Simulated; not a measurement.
# GaAs (P-6m2) in the unnamed code: notebook

Aim: see how the results for GaAs move with the level of theory and the settings. Levels: HSE06, HSE03, HSEsol, r2SCAN0, r2SCANh. Tasks: single point, relaxation of cell and atoms.

Everything below comes from runs of the unnamed code. Logs are shortened: lines on timing, memory, paths and dates and some standing lists are left out, and cuts for length are marked.

**1. Starting point**

The structure is hexagonal, space group P-6m2 (No. 187). Conventional cell: a = 3.606 Å, b = 3.606 Å, c = 3.573 Å, α = 90.00°, β = 90.00°, γ = 120.00°. Ga (site symmetry -6m2) has 6 As at 2.74 Å as nearest neighbours. Around As (site symmetry -6m2) lie 6 Ga at 2.74 Å.

The cell was built by a generator and needn't be a form met in nature.

**2. Single point, HSE06, spin-orbit coupling, no magnetisation**

input

```
crystal:
  lattice:
    - [3.60640121, 0.0, 0.0]
    - [-1.8032006, 3.12323506, 0.0]
    - [0.0, 0.0, 3.57319416]
  atoms:
    - { symbol: Ga, position: [0.33333333, 0.66666667, 0.5] }
    - { symbol: As, position: [0.0, 0.0, 0.0] }
hamiltonian:
  xc: hse06
  pseudopotentials: { kind: paw_fr }
magnetization:
  noncollinear: true
  spin_orbit: true
kpoints:
  mp_grid: { grid: [4, 4, 4] }
scf:
  occupations: { method: fermi_dirac, width: 0.05 }
output:
  forces: true
  stress: true
  eigenvalues: true
  write_density: true
  write_potential: true
  elf: true
  volumetric_format: npy
```

Potentials or basis: unnamed-code PAW.

Standard output:

```text
Warning: output.stress: scf.convergence.dr2_threshold = 1e-7 eV (the SCF's general default) is looser than the 2e-10 eV advised for a printed stress (1e-10 eV for each atom of the cell: 2). What an SCF threshold leaves in a stress goes as its square root, and in the free energy as the threshold itself, and one threshold admits the most on a small cell: of the crystals measured, under no hybrid functional and no lock of the moments, on runs that ended without the residual-converged pass, on stresses that held no estimate of that error, the worst erred by over 100 MPa in a component at 1e-7 eV an atom and by under 5 at 1e-10. Set scf.convergence.dr2_threshold to 2e-10 eV or tighter. The threshold is an SCF's pass mark: one that does not reach it within its budget of iterations ends unconverged, or closes short of it on a stop that the run arms, and scf.convergence.dr2_threshold's page says what that costs each kind of run
Warning: output.stress: scf.exx.energy_threshold = 1e-6 eV is looser than the 2e-8 eV advised for a stress under a hybrid functional (1e-8 eV for each atom of the cell: 2). Every SCF of the exchange loop can meet its threshold on dr2 while the loop round them stops early: no threshold on dr2 bounds what that leaves in the stress. Set scf.exx.energy_threshold to 2e-8 eV or tighter. The threshold is the loop's pass mark: a loop that does not reach it within its budget of cycles ends unconverged, and scf.exx.energy_threshold's page has the law
GPUs: using 1 of 1 available (devices: 1).
Engine: dft, x86_64-unknown-linux-gnu
Pseudopotentials: kind: paw_fr
Pseudopotential: Ga, paw_fr, valence charge 13, recommended cutoff 420 eV (normal), Ga.paw#standard-fr
Pseudopotential: As, paw_fr, valence charge 15, recommended cutoff 420 eV (normal), As.paw#standard-fr
Functional definition: HSE06
  parameter a = 0.25
  parameter omega = 0.11/bohr
  exchange = pbe_x - a*pbe_x_sr(omega) + a*exact_x_sr(omega)
  correlation = pbe_c
non-collinear run that drives no moment, with spin-orbit: no starting moment large enough to seed its density (crystal.atoms[].spin), no starting occupations that ask for one, no magnetisation constraint and no magnetic field, so the semilocal B_xc is pinned to zero
device memory: the entry about to start is reckoned to put 1.0 GiB on a device that reports 37.4 GiB free (of which the cap on the GPU budget leaves the run 18.0 GiB)
GPU FFT provider: cuFFT
GPU libraries: cuBLAS 13.8.2, cuFFT 12.4.0, cuSOLVER 12.3.4
Crystal: 2 atoms, lattice volume = 40.247 Å³
Basis set: ecut = 420 eV, 767 PW (Γ), exchange–correlation on 50×50×48 points (8 copies of the dense FFT grid, shifted against one another)
Bands: 36, of which v1, the nominal top of the filled ones, is band 28 counted from 1 (27 counted from 0)
Symmetry: 12 space group operations + 12 with time reversal
Magnetic group: BNS 187.210 (UNI 1440), of the structure as read, at distance tolerance 3.4e-5 Å
k-points: 12 of 64 (time reversal used)
Projection manifold: j_resolved (fully-relativistic pseudo-atomic orbitals)
Non-local potential: Ga, projectors of the file, l = 0: 2, l = 1: 4, l = 2: 6, l = 3: 2
Non-local potential: As, projectors of the file, l = 0: 2, l = 1: 4, l = 2: 6, l = 3: 2
PAW form: soft (Blöchl's): semilocal exchange-correlation on the pseudo side does not see the compensation charge
PAW frozen core: Ga, regenerated for the run's functional, and the local potential with it (the file was generated under x = pbe(κ = 0.804, μ = 0.2195149727645171), c = pbe(β = 0.06672455060314922))
PAW frozen core: As, regenerated for the run's functional, and the local potential with it (the file was generated under x = pbe(κ = 0.804, μ = 0.2195149727645171), c = pbe(β = 0.06672455060314922))
PAW one-centre angular grid: Ga, 590 points (default); XC on 96 Gauss nodes
PAW one-centre angular grid: As, 590 points (default); XC on 187 of its mesh's 2695 points in the sphere
Initial density: superposition of atomic densities (chi_scale 0.1, normalization cell, long waves kept (reshape's long-wave potential 0.00 eV rms))
Initial wavefunctions: pseudopotential atomic-orbital guess
GPU buffer pool allocated for 15000 grid points (all kernels)
GPU transforms: local potential and band sums: pruned to the plane-wave sphere, on 25×25×24
Functional: x = pbe(κ = 0.804, μ = 0.2195149727645171), c = pbe(β = 0.06672455060314922), warm-up for x = pbe(κ = 0.804, μ = 0.2195149727645171) + 0.25 (exact − pbe) at short range (hse, ω = 0.20786987370883472 Å⁻¹), c = pbe(β = 0.06672455060314922); HSE06 as pw.x's `hse` composes it (authors' and Libxc's form: `xc: wpbeh`)
iter 1 solved again at ethr=7.37e-4 eV; its pass at ethr=1.00e-1 eV (dr2=2.06e-1 eV) is discarded
SCF iter   1: F=—  HF=-8638.972681 eV  |F-HF|=—  |Δ(HF+E_count)|=         —  Δρ=2.90e-2  dr2=2.25e-1  dr2_m=0.00e0 (ungated)  ethr=7.37e-4  |M|=0.00e0 ∫|m|=0.00e0 μB  |m|>n=0.0e0 m-floor=0.0e0 τ_xc=0.0e0  β_m=0.30  ⟨swp⟩=5.2  Hψ=2669  notcnv=0
preconditioner: auto → none  [insulator: Δε(μ)=0.266 eV  Ē_g=15.235 eV  σ=0.050 eV  W_gap=0.70  n_scr=8 (ndim 8)  ℏωp=24.8 eV  f_vac=0.000  D(μ)=2.10/eV (n_scr^D=20)]
SCF iter   2: F=—  HF=-8638.920423 eV  |F-HF|=—  |Δ(HF+E_count)|=   5.23e-2  Δρ=1.87e-2  dr2=7.10e-2  dr2_m=0.00e0 (ungated)  ethr=7.37e-4  |M|=0.00e0 ∫|m|=0.00e0 μB  |m|>n=0.0e0 m-floor=0.0e0 τ_xc=0.0e0  β_m=0.45  ⟨swp⟩=2.9  Hψ=896  notcnv=0
[... 34 lines left out ...]
Projection manifold: j_resolved (fully-relativistic pseudo-atomic orbitals)
GPU buffer pool allocated for 15000 grid points (all kernels)
GPU transforms: local potential and band sums: pruned to the plane-wave sphere, on 25×25×24
Exchange kernel: α = 0.2500, screened, ω = 0.2079 Å⁻¹, Wigner–Seitz truncation, v(0) = 1016.3931 eV·Å³, q-mesh 4×4×4, nearest image of the exchange supercell L = 14.29 Å, pair-density grid 15×15×15, without the augmentation charges, whose exchange is taken in its separable form by FFT convolution over the k-point mesh (sized by the pseudopotential files, 24×24×24 at the most), smooth part of the exact exchange by density-matrix convolution in up to 1.87 GiB of GPU memory as planned if the GPU has room (build and FFT work areas not counted)
Frozen-core exchange: fock
SCF iter   1: F=—  HF=-8638.796763 eV  |F-HF|=—  |Δ(HF+E_count)|=         —  Δρ=6.55e-5  dr2=1.71e-6  dr2_m=0.00e0 (ungated)  ethr=1.27e-6  |M|=0.00e0 ∫|m|=0.00e0 μB  |m|>n=0.0e0 m-floor=0.0e0 τ_xc=0.0e0  β_m=0.30  ⟨swp⟩=3.9  Hψ=969  notcnv=0
preconditioner: auto → none  [insulator: Δε(μ)=0.254 eV  Ē_g=17.420 eV  σ=0.050 eV  W_gap=0.85  n_scr=8 (ndim 8)  ℏωp=24.8 eV  f_vac=0.000  D(μ)=0.74/eV (n_scr^D=2)]
SCF iter   2: F=—  HF=-8638.796766 eV  |F-HF|=—  |Δ(HF+E_count)|=   2.35e-6  Δρ=5.37e-5  dr2=1.07e-6  dr2_m=0.00e0 (ungated)  ethr=5.46e-9  |M|=0.00e0 ∫|m|=0.00e0 μB  |m|>n=0.0e0 m-floor=0.0e0 τ_xc=0.0e0  β_m=0.40  ⟨swp⟩=4.0  Hψ=1451  notcnv=0
SCF iter   3: F=—  HF=-8638.796766 eV  |F-HF|=—  |Δ(HF+E_count)|=   2.28e-7  Δρ=2.19e-5  dr2=1.18e-7  dr2_m=0.00e0 (ungated)  ethr=3.79e-9  |M|=0.00e0 ∫|m|=0.00e0 μB  |m|>n=0.0e0 m-floor=0.0e0 τ_xc=0.0e0  β_m=0.47  ⟨swp⟩=3.0  Hψ=819  notcnv=0
SCF iter   4: F=—  HF=-8638.796766 eV  |F-HF|=—  |Δ(HF+E_count)|=   1.00e-8  Δρ=7.82e-6  dr2=1.81e-8  dr2_m=0.00e0 (ungated)  ethr=3.84e-10  |M|=0.00e0 ∫|m|=0.00e0 μB  |m|>n=0.0e0 m-floor=0.0e0 τ_xc=0.0e0  β_m=0.61  ⟨swp⟩=3.8  Hψ=933  notcnv=0
SCF iter   5: F=-8638.796766 eV  HF=-8638.796766 eV  |F-HF|=8.02e-9  |Δ(HF+E_count)|=   2.15e-9  Δρ=3.80e-6  dr2=8.32e-9  dr2_m=0.00e0 (ungated)  ethr=6.34e-11  |M|=0.00e0 ∫|m|=0.00e0 μB  |m|>n=0.0e0 m-floor=0.0e0 τ_xc=0.0e0  ⟨swp⟩=4.2  Hψ=1196  notcnv=0
SCF 3 converged in 5 iterations: F = -8638.796766 eV  dr2 = 8.32e-9
  Residual-converged pass: ⟨swp⟩=3.0  Hψ=842  notcnv=0  max |occ|·‖R‖ = 2.2e-6 eV (tolerance 2.4e-6 eV)  dr2=8.35e-9  dr2_m=0.00e0 (ungated)  dr2_onsite=4.13e-9  max |Δocc| = 1.3e-12
hybrid outer 2: dexx = +9.135e-7 eV, tail = 5.24e-8 eV, Δε = 3.81e-3 eV (about 1.54e-4 eV left of the loop's levels)
hybrid SCF converged: 2 outer / 10 inner (+10 warm-up), last move |dexx| = 9.14e-7 eV, tail = 5.24e-8 eV
Magnetization: |M| = 0.0000 μB,  M = (+0.0000, +0.0000, +0.0000) μB
Absolute magnetization: 0.0000 μB (∫|m|)
  site 0: m = (+0.0000, +0.0000, +0.0000) μB, |m| = 0.0000 μB  (R = 1.13 Å)
  site 1: m = (+0.0000, +0.0000, +0.0000) μB, |m| = 0.0000 μB  (R = 1.13 Å)
Free energy (F): -8638.796765 eV
Frozen-core exchange: fock
Harris-Foulkes:  -8638.796765 eV  (|F-HF|=8.02e-9)
Internal energy: -8638.788931 eV  (E = F + TS)
E sigma→0 (E₀):  -8638.792848 eV
Entropy (-TS):   -0.007834 eV (-3.917 meV/atom)
Fermi energy:    10.217913 eV
--- Per-component energies (eV) ---
  E_band       = -342.639040
  E_kinetic    = 215.404942
  E_local      = -3454.110845  (includes V_loc(G=0)·N_el)
  E_nonlocal   = -245.990616
  E_hartree    = 1768.185041
  E_xc         = -119.097223
  E_vxc        = -109.469866  (∫ρ·V_xc dr)
  E_exx        = -108.631561  (= α·E_x^exact, valence–valence)
  E_paw        = -3743.061422  (= ΣΔE_a)
  E_vpaw       = -67.580637  (= ΣTr[D̂ρ^β])
  E_aug_tail   = -0.000103  (compensation charges beyond the density's cutoff)
  E_ewald      = -2950.840621
  E_core_change = -0.646524  (= ΣΔE_core)
  E_smearing   = -0.007834  (= −TS)
  E_closure    = 0.000000  (closes the sum)
  Σ components = -8638.796765   (vs F -8638.796765, Δ=0.00e0)
--- Forces (eV/Å), atoms counted from 1 ---
  atom   1  Ga    -0.00000000     0.00000000     0.00000000
  atom   2  As     0.00000000     0.00000000     0.00000000
  max |Σ_I F_I| component: 3.70e-17 eV/Å
--- Stress (GPa, compression-positive) ---
        3.332842      -0.000000       0.000000
       -0.000000       3.332842       0.000000
        0.000000       0.000000     -12.924068
  P = ⅓ Tr σ = -2.0861 GPa (-20.861 kbar)
--- Band table (eV; the first three rows and the last of 12) ---
  k-point 0: bands = ["-29.9662", "-29.9662", "-29.9258", "-29.9258", "-29.2224", "-29.2224", "-29.2042", "-29.2042", "-29.1691", "-29.1691", "-8.2380", "-8.2380", "-8.2199", "-8.2199", "-7.7693", "-7.7693", "-7.7494", "-7.7494", "-7.7320", "-7.7320", "-4.8303", "-4.8303", "7.8616", "7.8616", "8.5638", "8.5638", "10.0474", "10.0474", "10.3829", "10.3829", "15.4667", "15.4667", "15.5080", "15.5080", "15.6225", "15.6225"]
  k-point 1: bands = ["-29.9657", "-29.9657", "-29.9259", "-29.9259", "-29.2211", "-29.2211", "-29.2049", "-29.2048", "-29.1690", "-29.1690", "-8.2390", "-8.2346", "-8.2153", "-8.2153", "-7.7651", "-7.7651", "-7.7438", "-7.7391", "-7.7377", "-7.7377", "-4.1474", "-4.1474", "3.2038", "3.2038", "10.6426", "10.6426", "10.9791", "10.9827", "12.4553", "12.4553", "15.8985", "15.8985", "16.0474", "16.0557", "17.7003", "17.7003"]
  k-point 2: bands = ["-29.9652", "-29.9652", "-29.9260", "-29.9260", "-29.2198", "-29.2198", "-29.2055", "-29.2055", "-29.1689", "-29.1689", "-8.2357", "-8.2357", "-8.2125", "-8.2125", "-7.7606", "-7.7606", "-7.7506", "-7.7506", "-7.7259", "-7.7259", "-2.9533", "-2.9533", "0.4429", "0.4429", "11.4852", "11.4852", "11.8299", "11.8299", "14.9663", "14.9663", "15.5105", "15.5105", "15.9467", "15.9467", "16.1285", "16.1285"]
  k-point 11: bands = ["-29.9651", "-29.9651", "-29.9247", "-29.9245", "-29.2191", "-29.2190", "-29.2062", "-29.2062", "-29.1666", "-29.1663", "-8.2494", "-8.2373", "-8.2363", "-8.2227", "-7.8053", "-7.7800", "-7.7529", "-7.7387", "-7.7249", "-7.7140", "-0.9653", "-0.9609", "3.4273", "3.4360", "5.4423", "5.5234", "7.0967", "7.1181", "8.0606", "8.1865", "10.4854", "10.5689", "18.1517", "18.2824", "19.8136", "19.9219"]
```

It took 67 s on 1 × NVIDIA H100 80GB HBM3 with 2 threads of AMD EPYC 7R13 (Zen 3), shared host; peak memory 1.8 GiB.

Results:

- Free energy: -8638.7968 eV
- Pressure: -2.1 GPa
- Band gap on the k mesh: none (metal or under the smearing width)

Caveat: the k mesh is coarse (spacing up to 0.50 Å⁻¹), so the values aren't converged, least of all with exact exchange; the PAW data sets come from PBE, with cores solved anew for the run's functional, which leaves a small shift of forces and pressure; the thresholds are loose for stress.

(Continued in part 2 of 2.)
